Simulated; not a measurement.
All numbers below come from an electronic-structure code, DFT PBE, scalar-relativistic, plane waves, PAW. Settings: cutoff 420 eV, Γ-centred meshes spaced at most about 0.3 Å⁻¹, and about 0.25 Å⁻¹ or finer for metals (2π included), Gaussian smearing. No spin polarisation in the final relaxations.

These are static total energies at zero pressure. All come from trial cells, and lower structures may exist.

Question: Order these relaxed structures of MgBe3S by energy, lowest first, with the energy over the lowest of them.
A. Space group P31m (No. 157), trigonal, a = 3.877 Å, c = 6.212 Å. Mg has 1 S at 2.39 Å and 3 Be at 2.54 Å; around Be lie 1 S at 2.10 Å, 6 Be at 2.22–2.28 Å and 1 Mg at 2.54 Å; around S lie 3 Be at 2.10 Å and 1 Mg at 2.39 Å.
B. Space group Cmmm (No. 65), orthorhombic, a = 5.270 Å, b = 6.825 Å, c = 4.064 Å. Mg has 2 Be at 2.63 Å, 8 Be at 2.96 Å, 4 S at 3.33 Å and 2 Be at 3.41 Å; Be on a site of symmetry mmm has 2 S at 2.03 Å, 2 Mg at 2.63 Å, 8 Be at 2.96 Å and 2 Mg at 3.41 Å; Be on a site of symmetry 2/m has 2 S at 2.16 Å, 2 Be at 2.63 Å, 4 Be at 2.96 Å and 4 Mg at 2.96 Å; S is surrounded by 2 Be at 2.03 Å, 4 Be at 2.16 Å and 4 Mg at 3.33 Å.
C. Space group P4mm (No. 99), tetragonal, a = 3.970 Å, c = 6.488 Å. Mg is surrounded by 1 Be at 2.26 Å, 1 S at 2.30 Å and 4 Be at 2.75 Å; Be on a site of symmetry 2mm is surrounded by 2 Be at 2.02 Å and 2 Mg at 2.75 Å; Be on a site of symmetry 4mm is surrounded by 1 S at 1.92 Å, 4 Be at 2.02 Å and 1 Mg at 2.26 Å; S has 1 Be at 1.92 Å and 1 Mg at 2.30 Å.
D. Space group Pmc2_1 (No. 26), orthorhombic, a = 3.168 Å, b = 4.804 Å, c = 8.466 Å. Around Mg lie 11 Be at 2.67–3.09 Å, 2 S at 2.93 Å and 2 S at 3.11 Å; Be on its first site is surrounded by 1 S at 2.06 Å, 4 Be at 2.26–2.42 Å, 1 S at 2.75 Å and 4 Mg at 2.78–2.88 Å; Be on its second site has 1 S at 2.10 Å, 2 Be at 2.25 Å, 2 Be at 2.39–2.42 Å and 2 Mg at 2.67 Å; S is surrounded by 4 Be at 2.06–2.17 Å, 2 Be at 2.75–2.86 Å, 2 Mg at 2.93 Å and 2 Mg at 3.11 Å; 1 more site not described.

Answer: A (0 meV/atom), D (34 meV/atom), C (524 meV/atom), B (613 meV/atom). Forms: A P31m; D Pmc2_1; C P4mm; B Cmmm. Counting Be or Mg atoms around S (for each partner element, those within 1.25 times its shortest distance or 1.15 times the sum of covalent radii, where it is the nearest in units of that sum or under 1.3): A has S 4; D has S 8; C has S 2; B has S 6. Even the lowest lies +0.04 eV/atom against the elements.

Cells relaxed within their symmetry can be saddle points. The Pmc2_1 cell of MgBe3S came from shaking the Cmmm one. Some structure types and database cells were kept out of the candidates from the start, so a known form may be missing.

Time and hardware: 4 of the runs behind this (PBE cell relaxation; inputs of 5 to 10 atoms) took 61 s to 4.4 min of wall time each, on one thread of Arm Neoverse V2. Launch command: `dft run input.yaml --threads 1 --pin off --max-ram 2560MiB --backend cpu --events-out ev --progress --plain --runs-dir out`. The hosts were shared with other jobs. The program was a development build.
